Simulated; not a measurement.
input.yaml

```yaml
crystal:
  lattice:
    - [-3.2047928619, 3.2042912413, 1.2335776987]
    - [3.2042912413, -3.2047928619, 1.2335776987]
    - [1.7934307103, 1.7934307103, -1.2344964177]
  atoms:
    - { symbol: V, position: [6.6417e-06, 0.9999933583, 1.0] }
    - { symbol: V, position: [0.7499933583, 0.2500066417, 0.5] }
hamiltonian:
  xc: pbesol
  pseudopotentials:
    kind: paw
    paw:
      V: "pseudopotentials/V.paw"
basis:
  ecutwfc: 420
  fft_grid_basis: typed
kpoints:
  mp_grid: { grid: [17, 17, 14], shift: [0, 0, 0] }
magnetization:
  spin_polarized: false
scf:
  occupations: { method: fermi_dirac, width: 0.1 }
  lower_state_search: "off"
output:
  stress: true
```

Terminal output

```
Warning: the record states the generating functional pbe (its physics header spells it `PBE`), which answers neither for hamiltonian.xc's functional nor for the pbesol family's — results may be inconsistent (PPs are generated against a specific XC)
Engine: dft, aarch64-unknown-linux-gnu
Pseudopotentials: kind: paw
Pseudopotential: V, paw, valence charge 13, recommended cutoff 420 eV (normal) 
Functional definition: PBEsol
  exchange = pbesol_x
  correlation = pbesol_c
Crystal: 2 atoms, lattice volume = 28.354 Å³
Basis set: ecut = 420 eV, 551 PW (Γ)
Bands: 17, of which v1, the nominal top of the filled ones, is band 13 counted from 1 (12 counted from 0)
Symmetry: 4 space group operations
Space group: C2/c (ITA 15), of the structure as read, at distance tolerance 3.0e-5 Å
k-points: 1080 of 4046
Non-local potential: V, projectors of the file, l = 0: 3, l = 1: 2, l = 2: 3, l = 3: 1
PAW form: soft (Blöchl's): semilocal exchange-correlation on the pseudo side does not see the compensation charge
PAW frozen core: V, regenerated for the run's functional, and the local potential with it (the file was generated under x = pbe(κ = 0.804, μ = 0.2195149727645171), c = pbe(β = 0.06672455060314922))
PAW one-centre angular grid: V, 590 points (default); XC on 64 Gauss nodes
Initial density: superposition of atomic densities (neutral atoms: chi_scale 0, normalization atom), corrected by the library's trained network
Initial wavefunctions: pseudopotential atomic-orbital guess
Functional: x = pbesol(κ = 0.804, μ = 0.12345679012345678), c = pbesol(β = 0.046)
SCF iter   1: F=—  HF=-5770.316509 eV  |F-HF|=—  |Δ(HF+E_count)|=         —  Δρ=8.34e-3  dr2=1.29e-2  ethr=1.77e-3  ⟨swp⟩=3.9  Hψ=67426  notcnv=0
SCF iter   2: F=—  HF=-5770.313154 eV  |F-HF|=—  |Δ(HF+E_count)|=   3.35e-3  Δρ=3.05e-3  dr2=1.67e-3  ethr=4.96e-5  ⟨swp⟩=2.8  Hψ=36763  notcnv=0
SCF iter   3: F=—  HF=-5770.312724 eV  |F-HF|=—  |Δ(HF+E_count)|=   4.30e-4  Δρ=4.51e-4  dr2=1.87e-5  ethr=6.42e-6  ⟨swp⟩=2.3  Hψ=26884  notcnv=0
SCF iter   4: F=—  HF=-5770.312727 eV  |F-HF|=—  |Δ(HF+E_count)|=   2.99e-6  Δρ=1.05e-4  dr2=2.05e-6  ethr=7.20e-8  ⟨swp⟩=2.0  Hψ=32685  notcnv=0
SCF iter   5: F=—  HF=-5770.312727 eV  |F-HF|=—  |Δ(HF+E_count)|=   2.33e-7  Δρ=2.64e-5  dr2=2.58e-7  ethr=7.88e-9  ⟨swp⟩=2.2  Hψ=26515  notcnv=0
SCF iter   6: F=—  HF=-5770.312727 eV  |F-HF|=—  |Δ(HF+E_count)|=   1.05e-7  Δρ=2.09e-5  dr2=5.09e-7  ethr=3.85e-10  ⟨swp⟩=4.0  Hψ=56663  notcnv=0
SCF iter   7: F=-5770.312727 eV  HF=-5770.312727 eV  |F-HF|=1.13e-10  |Δ(HF+E_count)|=   1.34e-7  Δρ=1.30e-6  dr2=2.29e-10  ethr=3.85e-10  ⟨swp⟩=2.0  Hψ=62951  notcnv=0
SCF 1 converged in 7 iterations: F = -5770.312727 eV  dr2 = 2.29e-10
SCF converged after 7 iterations
Free energy (F): -5770.312727 eV
Harris-Foulkes:  -5770.312727 eV  (|F-HF|=1.13e-10)
Internal energy: -5770.218306 eV  (E = F + TS)
E sigma→0 (E₀):  -5770.265517 eV
Entropy (-TS):   -0.094421 eV (-47.210 meV/atom)
Fermi energy:    15.580217 eV
--- Per-component energies (eV) ---
  E_band       = -315.342870
  E_kinetic    = 670.101955
  E_local      = -1874.645953  (includes V_loc(G=0)·N_el)
  E_nonlocal   = -87.879315
  E_hartree    = 849.773402
  E_xc         = -257.946062
  E_vxc        = -328.366816  (∫ρ·V_xc dr)
  E_paw        = -2172.443446  (= ΣΔE_a)
  E_vpaw       = -394.100627  (= ΣTr[D̂ρ^β])
  E_aug_tail   = 0.000509  (compensation charges beyond the density's cutoff)
  E_ewald      = -2897.478755
  E_core_change = 0.299358  (= ΣΔE_core)
  E_smearing   = -0.094421  (= −TS)
  E_closure    = 0.000000  (closes the sum)
  Σ components = -5770.312727   (vs F -5770.312727, Δ=0.00e0)
--- Stress (GPa, compression-positive) ---
      -12.788169      -0.384787       0.017544
       -0.384787     -12.788169       0.017544
        0.017544       0.017544     -12.446310
  P = ⅓ Tr σ = -12.6742 GPa (-126.742 kbar)
```

Timing: the PBEsol equation of state behind this (2 atoms in its input) needed 20 s of wall time on 2 threads of Arm Neoverse V1. The host was shared, so the time is rough. The program was a development build.
